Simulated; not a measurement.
The calculation used an electronic-structure code, DFT PBE, scalar-relativistic, plane waves, PAW. All cells share a 420 eV cutoff and Γ-centred k meshes spaced at most about 0.3 Å⁻¹ (about 0.25 or finer for metals, 2π included). No spin polarisation.

All energies are static (0 K, no zero-point motion).

Two forms of Nb₂C₃ were relaxed alike.

1.

```
CELL_PARAMETERS angstrom
5.46480 0.00000 0.00000
-2.73240 4.73265 0.00000
0.00000 0.00000 2.96576
ATOMIC_POSITIONS crystal
Nb 0.33333 0.66667 0.50000
Nb 0.66667 0.33333 0.50000
C 0.50000 0.00000 0.00000
C 0.00000 0.50000 0.00000
C 0.50000 0.50000 0.00000
```

2.

```
CELL_PARAMETERS angstrom
3.26877 0.00000 0.00000
0.00000 3.26877 0.00000
0.00000 0.00000 6.91395
ATOMIC_POSITIONS crystal
Nb 0.50000 0.50000 0.79187
Nb 0.50000 0.50000 0.20813
C 0.50000 0.50000 0.50000
C 0.00000 0.50000 0.00000
C 0.50000 0.00000 0.00000
```

Question: Which is lower in energy, and by how much?

Answer: Cell 1 is lower, by 0.72 eV/atom. Cell 1 has space group P6/mmm (No. 191), 15.3 Å³/atom and no gap on its mesh; cell 2 has space group P4/mmm (No. 123), 14.8 Å³/atom and no gap. Counting C atoms around Nb (those within 1.25 times the shortest such distance or 1.15 times the sum of covalent radii), cell 1 has Nb 6 and cell 2 has Nb 5. The lower one is the more open, so pressure narrows the difference. Even the lower one lies +0.45 eV/atom against the reference forms of the elements (uncorrected), so neither is stable at this level. In cell 1, Nb has 6 C at 2.17 Å and 2 Nb at 2.97 Å; C is surrounded by 4 Nb at 2.17 Å. In cell 2, around Nb lie 1 C at 2.02 Å, 4 C at 2.18 Å and 1 Nb at 2.88 Å; around C on a site of symmetry 4/mmm lie 2 Nb at 2.02 Å; C on a site of symmetry mmm has 4 Nb at 2.18 Å and 4 C at 2.31 Å. Both come from invented guesses. Shaken at random and relaxed again, cell 2 falls into a cell with space group C2/m (No. 12), 0.87 eV/atom lower and the lowest form computed, so it is a saddle point or a shallow minimum.

Cells without such a test can be saddle points. Some candidate types were left out of the draw beforehand, so a known form may be missing.

The preference for cell 1 probably comes from how carbon is bound. There every C bridges four Nb atoms, whereas in cell 2 one C in three sits in a linear Nb–C–Nb link. Its short 2.02 Å contacts suggest stronger individual bonds, but not enough to make up for the missing neighbours. The other C atoms in cell 2 lie 2.31 Å apart, too far for a covalent C–C bond yet close enough for some repulsion.

Neither cell has C–C bonds, although carbon outnumbers the metal. Niobium carbides owe their cohesion largely to Nb d–C p bonding, with carbon octahedrally surrounded by metal in rock-salt NbC. The positive energies therefore reflect unfavourable frameworks rather than weak Nb–C bonding, and decomposition into NbC and graphite should be more favourable still than separation into the elements.

The C2/m form also lies below cell 1, since its gain on relaxation exceeds the gap between the two cells. The ranking thus compares two high-lying structures and does not identify the ground state of Nb₂C₃.
